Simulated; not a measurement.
**Notes on GeCl₂**

```
CELL_PARAMETERS angstrom
6.87930 0.00000 0.00000
-1.74057 6.52780 0.00000
-0.21824 -3.49837 5.91031
ATOMIC_POSITIONS crystal
Cl 0.70890 0.48930 0.12210
Cl 0.29110 0.51070 0.87790
Cl 0.22280 0.48750 0.36000
Cl 0.77720 0.51250 0.64000
Ge 0.49370 0.30380 0.30200
Ge 0.50630 0.69620 0.69800
Cl 0.22200 0.98300 0.36200
Cl 0.77800 0.01700 0.63800
Ge 0.49430 0.74740 0.30270
Ge 0.50570 0.25260 0.69730
Cl 0.70890 0.98930 0.12210
Cl 0.29110 0.01070 0.87790
```

The numbers come from plane-wave PAW DFT: r2SCAN, no spin polarisation, 500 eV, 3×3×3 (shifted by 0, 0.5, 0 steps) k points, fermi-dirac occupations (width 0.1 eV). Nothing was relaxed.

**Question.** What is the character of the valence top and the conduction bottom?

**Answer.** Within 0.7 eV of the edges, the states project mainly on Cl p (66 %) and Ge s (30 %) below the gap and on Ge p (51 %) and Cl p (33 %) above it.

**Question.** Is it stable against the elements?

**Answer.** -0.46 eV an atom against the elements' usual phases (free molecules for gases, crystals otherwise, with no correction for O₂ or N₂), so it is bound against them; other compounds may still compete. Relaxing would lower it.

**Question.** Metal or insulator? Give the gap.

**Answer.** The gap on the k mesh is 1.68 eV; the mesh may miss the band edges, so the true gap of this level can be smaller.

**Question.** Describe some of the short contacts.

**Answer.** Cl–Ge at 2.40 Å: least valence density 0.47 e/Å³ and ELF 0.37 there. Ge–Ge at 2.71 Å: least valence density 0.28 e/Å³ and ELF 0.37 there. These are pseudo-fields; inside the PAW spheres they differ from the all-electron ones.

**Question.** Which element gives electrons and which takes them?

**Answer.** Bader charges in e: Ge +1.11, Cl -0.56. In the mean Ge gives up most and Cl takes most.

**Question.** Which atom feels the largest force, and which way?

**Answer.** The largest is on Ge5 (and as large on other atoms): 3.47 eV/Å, components (0.56, -1.79, -2.91). It makes 118° with the line to a nearest neighbour, Cl3 at 2.44 Å.

**Question.** What does the stress say?

**Answer.** The pressure is 11.3 GPa (compression positive), so with the atoms held at these fractions the cell would first expand; the forces are large, so a full relaxation may end otherwise. The principal stresses 8.0, 11.6, 14.3 GPa differ, so its shape would change too.

Origin: a known structure type with other elements, at an estimated volume, so it need not be a known compound. Caveats: an odd or shifted mesh can miss the band edges, so this level's true gap may be smaller; atoms or cell far from equilibrium.

The run behind this (12 atoms in its input) took 89 s of wall time on one thread (processor not recorded). The program was a development build.
